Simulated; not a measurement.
# GaP: a single-point run

Wanted: a converged single-point run for GaP, and a check of what comes out. The structure is shown as the input types it. The cell is built on a prototype (CsCl type) and needn't be the phase found in nature.

Computed with an electronic-structure code (density functional or hybrid calculation with the settings of its input, plane waves (as first typed), unless a step's input says otherwise).

7 further runs of the same task are left out: 6 for a known fault of the program, 1 that didn't finish.

## 1. The system as given

The structure is cubic, space group Pm-3m (No. 221). Conventional cell: a = 3.186 Å, b = 3.186 Å, c = 3.186 Å, α = 90.00°, β = 90.00°, γ = 90.00°. Around Ga (site symmetry m-3m) lie 8 P at 2.76 Å. Around P (site symmetry m-3m) lie 8 Ga at 2.76 Å.

Structure file:

```cif
data_structure
_symmetry_space_group_name_H-M 'P 1'
_symmetry_Int_Tables_number 1
_cell_length_a 3.1864
_cell_length_b 3.1864
_cell_length_c 3.1864
_cell_angle_alpha 90.000
_cell_angle_beta 90.000
_cell_angle_gamma 90.000
_cell_volume 32.35
loop_
_atom_site_label
_atom_site_type_symbol
_atom_site_fract_x
_atom_site_fract_y
_atom_site_fract_z
_atom_site_occupancy
Ga1 Ga 0.00000 0.00000 0.00000 1
P1 P 0.50000 0.50000 0.50000 1
```

## 2. The calculation

File input.yaml:

```yaml
crystal:
  lattice:
    - [3.186435077, 0.0, 0.0]
    - [0.0, 3.186435077, 0.0]
    - [0.0, 0.0, 3.186435077]
  atoms:
    - { symbol: Ga, position: [0.0, 0.0, 0.0] }
    - { symbol: P, position: [0.5, 0.5, 0.5] }
kpoints:
  mp_grid: { grid: [6, 6, 6] }
hamiltonian:
  xc: pbesol
scf:
  occupations: { method: fermi_dirac, width: 0.02 }
  n_extra_bands: 4
  convergence: { dr2_threshold: 0.01 }
  max_iter: 52
output:
  forces: true
  stress: true
  eigenvalues: true
```

Started as:

```console
> dft run input.yaml --threads 4 --pin off --max-ram 3686MiB --backend cpu --events-out ev --progress --plain --runs-dir out
```

What happens when this is run?

This run ends as converged, with warnings (force scf threshold loose, stress scf threshold loose). Its log warns: «scf.convergence.dr2_threshold = 1e-2 eV is looser than this run's default, which is 1e-7 eV or tighter. The error in the forces grows as the threshold's square root ...»

The threshold asked is loose, but the program put off the close and ended at dr2 = 5.7e-8, so little accuracy was lost here.

The test: delete scf.convergence.dr2_threshold (the default then holds).

Two timed runs behind this (inputs of 2 atoms) took 0.52 s of wall time each, on 4 threads (processor not recorded). Among them: PBEsol single point, 0.52 s. The program was a development build.
